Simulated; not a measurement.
**Si: a trial structure relaxed**

The task: take a trial cell of Si to zero force and stress.

Method: DFT PBE, scalar-relativistic, plane waves, PAW.

### 1 Starting point

It takes space group Fm-3m (No. 225, cubic). The conventional cell has a = 9.609 Å, b = 9.609 Å, c = 9.609 Å, α = 90.00°, β = 90.00°, γ = 90.00°. Si (site symmetry -43m) is surrounded by 4 Si at 2.26 Å. Around Si (site symmetry 3m) lie 4 Si at 2.19 to 2.26 Å.

Coordinates:

```
CELL_PARAMETERS angstrom
0.00000 4.80453 4.80453
4.80453 0.00000 4.80453
4.80453 4.80453 0.00000
ATOMIC_POSITIONS crystal
Si 0.25000 0.25000 0.25000
Si 0.88598 0.88598 0.88598
Si 0.88598 0.88598 0.34205
Si 0.88598 0.34205 0.88598
Si 0.34205 0.88598 0.88598
Si 0.65795 0.11402 0.11402
Si 0.11402 0.11402 0.65795
Si 0.11402 0.65795 0.11402
Si 0.11402 0.11402 0.11402
Si 0.75000 0.75000 0.75000
```

Recipe of the guess: 4-connected net of one element (Fm-3m, No. 225). The dimensions are guesses.

### 2 Probe: one point on a coarse mesh

input.yaml

```yaml
crystal:
  lattice:
    - [0.0, 4.80452842, 4.80452842]
    - [4.80452842, 0.0, 4.80452842]
    - [4.80452842, 4.80452842, 0.0]
  atoms:
    - { symbol: Si, position: [0.25, 0.25, 0.25] }
    - { symbol: Si, position: [0.88598329, 0.88598329, 0.88598329] }
    - { symbol: Si, position: [0.88598329, 0.88598329, 0.34205014] }
    - { symbol: Si, position: [0.88598329, 0.34205014, 0.88598329] }
    - { symbol: Si, position: [0.34205014, 0.88598329, 0.88598329] }
    - { symbol: Si, position: [0.65794986, 0.11401671, 0.11401671] }
    - { symbol: Si, position: [0.11401671, 0.11401671, 0.65794986] }
    - { symbol: Si, position: [0.11401671, 0.65794986, 0.11401671] }
    - { symbol: Si, position: [0.11401671, 0.11401671, 0.11401671] }
    - { symbol: Si, position: [0.75, 0.75, 0.75] }
basis:
  ecutwfc: 420
kpoints:
  mp_grid: { grid: [4, 4, 4] }
hamiltonian:
  xc: pbe
scf:
  occupations: { method: gaussian, width: 0.1 }
  lower_state_search: "off"
output:
  forces: true
  stress: true
  eigenvalues: true
```

On the command line:

```sh
$ dft run input.yaml --threads 1 --pin off --max-ram 2560MiB --backend cpu --events-out ev --progress --plain --runs-dir out
```

The program printed (excerpt; [...] marks lines left out):

```text
[...]
SCF converged after 7 iterations
Free energy (F): -6352.041651 eV
[...]
E sigma→0 (E₀):  -6352.040142 eV
Entropy (-TS):   -0.003018 eV (-0.302 meV/atom)
Fermi energy:    5.199785 eV
[...]
--- Forces (eV/Å), atoms counted from 1 ---
  atom   1  Si    -0.00000000    -0.00000000     0.00000000
  atom   2  Si    -1.82916749    -1.82916749    -1.82916749
  atom   3  Si     1.82916749     1.82916749    -1.82916749
  atom   4  Si     1.82916749    -1.82916749     1.82916749
  atom   5  Si    -1.82916749     1.82916749     1.82916749
  atom   6  Si     1.82916749    -1.82916749    -1.82916749
  atom   7  Si    -1.82916749    -1.82916749     1.82916749
  atom   8  Si    -1.82916749     1.82916749    -1.82916749
[...]
--- Stress (GPa, compression-positive) ---
       20.806117      -0.000000      -0.000000
       -0.000000      20.806117       0.000000
       -0.000000       0.000000      20.806117
  P = ⅓ Tr σ = 20.8061 GPa (208.061 kbar)
--- Band table (eV; the first three rows and the last of 8) ---
  k-point 0: bands = ["-8.2093", "-4.1802", "-4.1802", "-4.1802", "-4.0669", "-3.8415", "-1.8317", "-1.8317", "-1.8317", "0.7004", "0.7004", "1.6971", "1.6971", "1.6971", "4.5356", "4.5356", "4.5356", "4.6849", "5.1750", "5.1750", "5.1750", "6.5375", "6.5375", "6.5375", "7.8146", [...]
[...]
```

It took 2.4 s on 1 thread of Intel Xeon 6975P-C (Granite Rapids), shared host; peak memory 0.44 GiB.

Read-out: pressure 20.8 GPa, largest force 3.17 eV/Å, gap on this mesh none (metal). A cheap, loose relaxation comes first.

### 3 A loose first relaxation

Edit input.yaml of step 2 so:

```diff
@@ -29 +29,6 @@
   eigenvalues: true
+relax:
+  adjacent_minimum: "off"
+  f_tol: 0.04
+  max_steps: 70
+  cell: { stress_tol: 0.4 }
```

On the command line:

```sh
$ dft run input.yaml --threads 1 --pin off --max-ram 2560MiB --backend cpu --events-out ev --progress --plain --runs-dir out
```

The program printed:

```text
Warning: RAYON_NUM_THREADS=1 ignored (pool sized by the plan → 1); use --threads N
Engine: dft, x86_64-unknown-linux-gnu
Pseudopotentials: kind: paw
Pseudopotential: Si, paw, valence charge 4, recommended cutoff 420 eV (normal), Si.paw
Functional definition: PBE
  parameter kappa = 0.804
  parameter beta = 0.06672455060314922
  exchange = pbe_x(kappa = kappa, mu = beta*pi^2/3)
  correlation = pbe_c(beta = beta)
Crystal: 10 atoms, lattice volume = 221.811 Å³
Basis set: ecut = 420 eV, 4285 PW (Γ), exchange–correlation on 96×96×96 points (8 copies of the dense FFT grid, shifted against one another)
Bands: 30, of which v1, the nominal top of the filled ones, is band 20 counted from 1 (19 counted from 0)
Symmetry: 48 space group operations
Space group: Fm-3m (ITA 225), of the structure as read, at distance tolerance 6.1e-5 Å
k-points: 8 of 64
Non-local potential: Si, projectors of the file, l = 0: 2, l = 1: 2, l = 2: 2
PAW form: soft (Blöchl's): semilocal exchange-correlation on the pseudo side does not see the compensation charge
PAW one-centre angular grid: Si, 110 points (default); XC on 64 Gauss nodes
Initial density: superposition of atomic densities (neutral atoms: chi_scale 0, normalization atom), corrected by the library's trained network
Initial wavefunctions: pseudopotential atomic-orbital guess
Functional: x = pbe(κ = 0.804, μ = 0.2195149727645171), c = pbe(β = 0.06672455060314922)
SCF iter   1: F=—  HF=-6352.060113 eV  |F-HF|=—  |Δ(HF+E_count)|=         —  Δρ=4.03e-3  dr2=1.01e-1  ethr=1.77e-3  ⟨swp⟩=13.5  Hψ=1737  notcnv=0
preconditioner: auto → Resta (q_TF=auto, 2.051 Å⁻¹)  ε∞=4.7  [insulator: Δε(μ)=0.225 eV  Ē_g=8.151 eV  σ=0.100 eV  W_gap=0.66  n_scr=26 (ndim 8)  ℏωp=15.8 eV  f_vac=0.094  D(μ)=0.52/eV (n_scr^D=0)  ε∞_Penn≈4.7]
SCF iter   2: F=—  HF=-6352.045130 eV  |F-HF|=—  |Δ(HF+E_count)|=   1.50e-2  Δρ=2.46e-3  dr2=4.54e-2  ethr=2.53e-4  ⟨swp⟩=1.1  Hψ=305  notcnv=0
SCF iter   3: F=—  HF=-6352.038914 eV  |F-HF|=—  |Δ(HF+E_count)|=   6.22e-3  Δρ=7.08e-4  dr2=3.26e-3  ethr=1.14e-4  ⟨swp⟩=2.6  Hψ=372  notcnv=0
SCF iter   4: F=—  HF=-6352.041365 eV  |F-HF|=—  |Δ(HF+E_count)|=   2.45e-3  Δρ=2.25e-4  dr2=4.74e-4  ethr=8.14e-6  ⟨swp⟩=2.9  Hψ=358  notcnv=0
SCF iter   5: F=—  HF=-6352.041670 eV  |F-HF|=—  |Δ(HF+E_count)|=   3.05e-4  Δρ=9.54e-5  dr2=3.80e-5  ethr=1.18e-6  ⟨swp⟩=2.1  Hψ=307  notcnv=0
SCF iter   6: F=—  HF=-6352.041657 eV  |F-HF|=—  |Δ(HF+E_count)|=   1.32e-5  Δρ=2.20e-5  dr2=2.19e-6  ethr=9.50e-8  ⟨swp⟩=2.1  Hψ=363  notcnv=0
SCF iter   7: F=-6352.041651 eV  HF=-6352.041652 eV  |F-HF|=4.88e-7  |Δ(HF+E_count)|=   5.41e-6  Δρ=4.11e-6  dr2=4.41e-8  ethr=2.50e-10  ⟨swp⟩=11.8  Hψ=1633  notcnv=0
SCF 1 converged in 7 iterations: F = -6352.041651 eV  dr2 = 4.41e-8
relax step   1: F+E_penalty+E_count = -6352.04165116 eV  Δ(F+E_penalty+E_count) = +0.000e0 eV  max|allowed force component| = 1.829e0 eV/Å  Δτ_max = 0.0000 Å  P = +20.806 GPa  Ω = 221.811 Å³  (7 SCF iters, dr2 threshold 1.00e-7 eV, accepted)
Crystal: 10 atoms, lattice volume = 252.214 Å³
Basis set: ecut = 420 eV, 4957 PW (Γ), exchange–correlation on 96×96×96 points (8 copies of the dense FFT grid, shifted against one another)
Initial density: handed on by an earlier stage of this run
Initial wavefunctions: those handed on with the density
iter 1 solved again at ethr=2.30e-3 eV; its pass at ethr=3.10e-3 eV (dr2=9.19e-1 eV) is discarded
SCF iter   1: F=—  HF=-6355.087245 eV  |F-HF|=—  |Δ(HF+E_count)|=         —  Δρ=1.04e-2  dr2=9.17e-1  ethr=2.30e-3  ⟨swp⟩=1.0  Hψ=1554  notcnv=0
preconditioner: auto → Resta (q_TF=auto, 2.007 Å⁻¹)  ε∞=4.8  [insulator: Δε(μ)=0.302 eV  Ē_g=7.573 eV  σ=0.100 eV  W_gap=0.69  n_scr=26 (ndim 8)  ℏωp=14.8 eV  f_vac=0.162  D(μ)=0.53/eV (n_scr^D=0)  ε∞_Penn≈4.8  vacuum switching on, ρ_ref=4.2e-3 e/Å³]
SCF iter   2: F=—  HF=-6354.883482 eV  |F-HF|=—  |Δ(HF+E_count)|=   2.04e-1  Δρ=4.50e-3  dr2=1.51e-1  ethr=2.29e-3  ⟨swp⟩=2.9  Hψ=396  notcnv=0
SCF iter   3: F=—  HF=-6354.851844 eV  |F-HF|=—  |Δ(HF+E_count)|=   3.16e-2  Δρ=1.54e-3  dr2=2.33e-2  ethr=3.77e-4  ⟨swp⟩=3.0  Hψ=442  notcnv=0  defer=1
SCF iter   4: F=—  HF=-6354.843280 eV  |F-HF|=—  |Δ(HF+E_count)|=   8.56e-3  Δρ=4.83e-4  dr2=1.37e-3  ethr=5.83e-5  ⟨swp⟩=2.4  Hψ=399  notcnv=0  defer=1
SCF iter   5: F=—  HF=-6354.843065 eV  |F-HF|=—  |Δ(HF+E_count)|=   2.15e-4  Δρ=1.02e-4  dr2=4.94e-5  ethr=3.42e-6  ⟨swp⟩=2.1  Hψ=395  notcnv=0  defer=1
SCF iter   6: F=—  HF=-6354.843148 eV  |F-HF|=—  |Δ(HF+E_count)|=   8.26e-5  Δρ=1.87e-5  dr2=1.07e-6  ethr=1.24e-7  ⟨swp⟩=2.8  Hψ=394  notcnv=0  defer=1
SCF iter   7: F=-6354.843149 eV  HF=-6354.843149 eV  |F-HF|=4.05e-8  |Δ(HF+E_count)|=   1.61e-6  Δρ=2.85e-6  dr2=2.41e-8  ethr=2.50e-9  ⟨swp⟩=10.6  Hψ=1274  notcnv=0
the search or the solves at the SCF's close seem to have found levels that the self-consistency loop had missed (the run counts 1). By its estimate they hold under 1e-12 electrons; where the run keeps them, the occupations were computed again with them
SCF 2 converged in 7 iterations: F = -6354.843149 eV  dr2 = 2.41e-8
relax step   2: F+E_penalty+E_count = -6354.84314943 eV  Δ(F+E_penalty+E_count) = -2.801e0 eV  max|allowed force component| = 4.961e-1 eV/Å  Δτ_max = 0.0312 Å  P = +5.241 GPa  Ω = 252.214 Å³  energy of the carried Pulay correction = -4.069e-3 eV  (7 SCF iters, dr2 threshold 1.00e-6 eV, accepted)
Crystal: 10 atoms, lattice volume = 269.562 Å³
Basis set: ecut = 420 eV, 5209 PW (Γ), exchange–correlation on 96×96×96 points (8 copies of the dense FFT grid, shifted against one another)
iter 1 solved again at ethr=4.98e-4 eV; its pass at ethr=3.10e-3 eV (dr2=1.99e-1 eV) is discarded
SCF iter   1: F=—  HF=-6355.217185 eV  |F-HF|=—  |Δ(HF+E_count)|=         —  Δρ=4.76e-3  dr2=1.95e-1  ethr=4.98e-4  ⟨swp⟩=1.0  Hψ=1411  notcnv=0
preconditioner: auto → Resta (q_TF=auto, 1.985 Å⁻¹)  ε∞=4.8  [insulator: Δε(μ)=0.154 eV  Ē_g=7.361 eV  σ=0.100 eV  W_gap=0.69  n_scr=26 (ndim 8)  ℏωp=14.3 eV  f_vac=0.154  D(μ)=0.33/eV (n_scr^D=0)  ε∞_Penn≈4.8  vacuum switching on, ρ_ref=3.9e-3 e/Å³]
SCF iter   2: F=—  HF=-6355.173746 eV  |F-HF|=—  |Δ(HF+E_count)|=   4.34e-2  Δρ=2.14e-3  dr2=3.41e-2  ethr=4.88e-4  ⟨swp⟩=2.2  Hψ=325  notcnv=0
SCF iter   3: F=—  HF=-6355.163799 eV  |F-HF|=—  |Δ(HF+E_count)|=   9.95e-3  Δρ=6.77e-4  dr2=4.63e-3  ethr=8.53e-5  ⟨swp⟩=2.1  Hψ=375  notcnv=0
SCF iter   4: F=—  HF=-6355.162505 eV  |F-HF|=—  |Δ(HF+E_count)|=   1.29e-3  Δρ=2.08e-4  dr2=3.35e-4  ethr=1.16e-5  ⟨swp⟩=2.1  Hψ=394  notcnv=0
SCF iter   5: F=—  HF=-6355.162545 eV  |F-HF|=—  |Δ(HF+E_count)|=   3.98e-5  Δρ=5.39e-5  dr2=1.32e-5  ethr=8.38e-7  ⟨swp⟩=2.0  Hψ=399  notcnv=0
SCF iter   6: F=-6355.162552 eV  HF=-6355.162552 eV  |F-HF|=3.36e-7  |Δ(HF+E_count)|=   6.71e-6  Δρ=8.90e-6  dr2=2.90e-7  ethr=2.50e-9  ⟨swp⟩=6.2  Hψ=1356  notcnv=0
SCF 3 converged in 6 iterations: F = -6355.162552 eV  dr2 = 2.90e-7
relax step   3: F+E_penalty+E_count = -6355.16255185 eV  Δ(F+E_penalty+E_count) = -3.194e-1 eV  max|allowed force component| = 1.954e-2 eV/Å  Δτ_max = 0.0202 Å  P = -0.191 GPa  Ω = 269.562 Å³  energy of the carried Pulay correction = -6.167e-3 eV  (6 SCF iters, dr2 threshold 1.00e-6 eV, accepted)
Basis set: ecut = 420 eV, 5209 PW (Γ), exchange–correlation on 100×100×100 points (8 copies of the dense FFT grid, shifted against one another)
Initial wavefunctions: pseudopotential atomic-orbital guess (no wavefunctions were taken with the density)
iter 1 solved again at ethr=1.04e-6 eV; its pass at ethr=3.10e-3 eV (dr2=4.14e-4 eV) is discarded
SCF iter   1: F=—  HF=-6355.180845 eV  |F-HF|=—  |Δ(HF+E_count)|=         —  Δρ=1.78e-4  dr2=8.33e-6  ethr=1.04e-6  ⟨swp⟩=3.1  Hψ=2003  notcnv=0
preconditioner: auto → Resta (q_TF=auto, 1.985 Å⁻¹)  ε∞=4.7  [insulator: Δε(μ)=0.173 eV  Ē_g=7.409 eV  σ=0.100 eV  W_gap=0.75  n_scr=26 (ndim 8)  ℏωp=14.3 eV  f_vac=0.139  D(μ)=0.28/eV (n_scr^D=0)  ε∞_Penn≈4.7]
SCF iter   2: F=—  HF=-6355.180939 eV  |F-HF|=—  |Δ(HF+E_count)|=   9.37e-5  Δρ=9.38e-5  dr2=2.43e-6  ethr=2.08e-8  ⟨swp⟩=2.0  Hψ=400  notcnv=0
SCF iter   3: F=—  HF=-6355.180938 eV  |F-HF|=—  |Δ(HF+E_count)|=   1.36e-6  Δρ=2.27e-6  dr2=1.30e-8  ethr=6.07e-9  ⟨swp⟩=2.0  Hψ=401  notcnv=0
SCF iter   4: F=-6355.180938 eV  HF=-6355.180938 eV  |F-HF|=7.98e-10  |Δ(HF+E_count)|=   1.10e-8  Δρ=7.19e-7  dr2=1.90e-9  ethr=1.60e-11  ⟨swp⟩=10.5  Hψ=1269  notcnv=0
SCF 4 converged in 4 iterations: F = -6355.180938 eV  dr2 = 1.90e-9
relax step   4: F+E_penalty+E_count = -6355.18093762 eV  Δ(F+E_penalty+E_count) = -1.839e-2 eV  max|allowed force component| = 2.039e-2 eV/Å  Δτ_max = 0.0000 Å  P = -0.103 GPa  Ω = 269.562 Å³  stress off target by 1.03e-1 GPa  SCF on the basis re-selected at this cell (its energy is not comparable with the rows above)  (4 SCF iters)
basis re-selected at this cell: Δ(F+E_penalty+E_count) = -1.839e-2 eV, ΔP = +0.088 GPa vs the last step (what re-selecting the basis moved, of the pressure what is left beyond the Pulay correction that the steps carried, after the strain that the cell walked since its last selection, with what the two solves' SCF thresholds leave and, on support functions, any second-order correction that the steps lacked; it is no measure of the basis error at this ecutwfc). The dense FFT grid was sized anew with the basis: this SCF ran on 50×50×50 points, the steps before it on 48×48×48, so part of this shift can come from that change (see relax.cell in the input reference). This SCF's stress stands 1.03e-1 GPa from its target on what of the cell is left free (relax.cell.stress_tol is 4.00e-1 GPa) and its largest allowed force component is 2.04e-2 eV/Å (relax.f_tol is 4.00e-2 eV/Å): within both
SCF converged after 4 iterations
Free energy (F): -6355.180938 eV
Harris-Foulkes:  -6355.180938 eV  (|F-HF|=7.98e-10)
Internal energy: -6355.179518 eV  (E = F + TS)
E sigma→0 (E₀):  -6355.180228 eV
Entropy (-TS):   -0.001419 eV (-0.142 meV/atom)
Fermi energy:    3.449893 eV
--- Per-component energies (eV) ---
  E_band       = -51.330645
  E_kinetic    = 398.750924
  E_local      = -773.760502  (includes V_loc(G=0)·N_el)
  E_nonlocal   = 258.438981
  E_hartree    = 276.168746
  E_xc         = -548.864887
  E_vxc        = -463.153420  (∫ρ·V_xc dr)
  E_paw        = -5126.918242  (= ΣΔE_a)
  E_vpaw       = -23.944056  (= ΣTr[D̂ρ^β])
  E_aug_tail   = 0.000063  (compensation charges beyond the density's cutoff)
  E_ewald      = -838.994601
  E_smearing   = -0.001419  (= −TS)
  E_closure    = -0.000000  (closes the sum)
  Σ components = -6355.180938   (vs F -6355.180938, Δ=0.00e0)
--- Forces (eV/Å), atoms counted from 1 ---
  atom   1  Si     0.00000000     0.00000000     0.00000000
  atom   2  Si     0.02038978     0.02038978     0.02038978
  atom   3  Si    -0.02038978    -0.02038978     0.02038978
  atom   4  Si    -0.02038978     0.02038978    -0.02038978
  atom   5  Si     0.02038978    -0.02038978    -0.02038978
  atom   6  Si    -0.02038978     0.02038978     0.02038978
  atom   7  Si     0.02038978     0.02038978    -0.02038978
  atom   8  Si     0.02038978    -0.02038978     0.02038978
  atom   9  Si    -0.02038978    -0.02038978    -0.02038978
  atom  10  Si    -0.00000000    -0.00000000    -0.00000000
  max |Σ_I F_I| component: 8.79e-17 eV/Å
--- Stress (GPa, compression-positive) ---
       -0.102577      -0.000000      -0.000000
       -0.000000      -0.102577      -0.000000
       -0.000000      -0.000000      -0.102577
  P = ⅓ Tr σ = -0.1026 GPa (-1.026 kbar)
--- Band table (eV; the first three rows and the last of 8) ---
  k-point 0: bands = ["-8.1526", "-5.4049", "-4.8544", "-4.8544", "-4.8544", "-4.5812", "-3.0645", "-3.0645", "-3.0645", "0.0149", "0.0149", "0.3878", "0.3878", "0.3878", "3.0406", "3.0406", "3.0406", "3.3404", "3.3404", "3.3404", "3.5131", "5.1696", "5.1696", "5.1696", "5.5507", "5.5507", "5.5507", "6.2042", "7.3538", "7.3538"]
  k-point 1: bands = ["-8.0065", "-5.9190", "-5.4187", "-4.9188", "-4.9188", "-3.8103", "-2.9158", "-2.9158", "-2.2345", "-0.0816", "-0.0816", "-0.0099", "0.6623", "0.6623", "1.9475", "2.3448", "2.3448", "3.0560", "3.2019", "3.2019", "4.0230", "4.4926", "5.3439", "5.3439", "6.1567", "6.1567", "6.3005", "6.9590", "7.4398", "7.4398"]
  k-point 2: bands = ["-7.7965", "-6.4751", "-5.5116", "-4.9760", "-4.9760", "-3.4535", "-2.7748", "-2.7748", "-0.9780", "-0.2416", "0.2389", "0.2389", "0.2816", "0.3333", "0.3333", "2.3438", "2.3438", "2.6862", "2.6862", "3.0717", "3.9318", "4.8779", "6.0541", "6.0541", "6.1559", "6.1559", "6.2763", "6.9736", "6.9736", "7.2500"]
  k-point 7: bands = ["-7.6230", "-6.3545", "-6.3545", "-5.1078", "-4.1360", "-4.1360", "-2.3806", "-1.0562", "-1.0562", "-0.9898", "-0.8684", "-0.2999", "0.5922", "1.2723", "1.2723", "1.3142", "2.0353", "2.2543", "2.2543", "2.4626", "5.0336", "5.2987", "5.2987", "5.4461", "6.1650", "6.4208", "6.4208", "7.5979", "7.5979", "7.7787"]
--- Relaxed structure (3 steps of the walk, 3 accepted, 1 SCFs on fresh bases) ---
  F+E_penalty+E_count = -6355.18093762 eV   max|allowed force component| = 2.039e-2 eV/Å   (the final SCF, on the basis selected at the relaxed cell)
  cell:  # Å, volume = 269.5625 Å³
    - [-7.1335228614506345e-34, 5.127155358805854, 5.127155358805854]
    - [5.127155358805854, -3.974389984118878e-33, 5.127155358805854]
    - [5.127155358805854, 5.127155358805854, 4.0762976263164714e-33]
  atoms:
    - { symbol: Si, position: [0.24999999999999997, 0.24999999999999997, 0.24999999999999997] }
    - { symbol: Si, position: [0.8828953192803791, 0.8828953192803791, 0.8828953192803791] }
    - { symbol: Si, position: [0.8828953192803791, 0.8828953192803791, 0.3513140421588622] }
    - { symbol: Si, position: [0.8828953192803791, 0.3513140421588622, 0.8828953192803791] }
    - { symbol: Si, position: [0.3513140421588622, 0.8828953192803791, 0.8828953192803791] }
    - { symbol: Si, position: [0.6486859578411377, 0.11710468071962077, 0.11710468071962077] }
    - { symbol: Si, position: [0.11710468071962074, 0.11710468071962074, 0.6486859578411377] }
    - { symbol: Si, position: [0.11710468071962077, 0.6486859578411377, 0.11710468071962077] }
    - { symbol: Si, position: [0.11710468071962074, 0.11710468071962074, 0.11710468071962074] }
    - { symbol: Si, position: [0.7499999999999999, 0.7499999999999999, 0.7499999999999999] }
```

Run time: 9.9 s. Hardware: 1 thread of Intel Xeon 6975P-C (Granite Rapids), shared host; peak memory 0.49 GiB.

Relaxation path:

```
step  energy from step 1 (eV/cell)  largest force component (eV/Å)  pressure (GPa)  volume (Å³)
   1                        0.0000                          1.8292           20.81       221.81
   2                       -2.8015                          0.4961            5.24       252.21
   3                       -3.1209                          0.0195           -0.19       269.56
   4                       -3.1393                          0.0204           -0.10       269.56
```

Step 1 is the start. Step 4 repeats the geometry before it on a plane-wave basis chosen anew for that cell, so its energy need not be comparable with the rows above.

Lengths and angles in the start's conventional setting:

|  | before | after | change |
| --- | --- | --- | --- |
| a (Å) | 9.609 | 10.254 | +6.7 % |
| b (Å) | 9.609 | 10.254 | +6.7 % |
| c (Å) | 9.609 | 10.254 | +6.7 % |
| volume (Å³/atom) | 22.18 | 26.96 | +21.5 % |
| shortest distance (Å) | 2.191 | 2.360 | +7.7 % |
| space group (0.01 Å) | Fm-3m | Fm-3m | same |

The run keeps the 48 symmetry operations of the start, so it could not have lowered the symmetry.

[end of part 1 of 2]
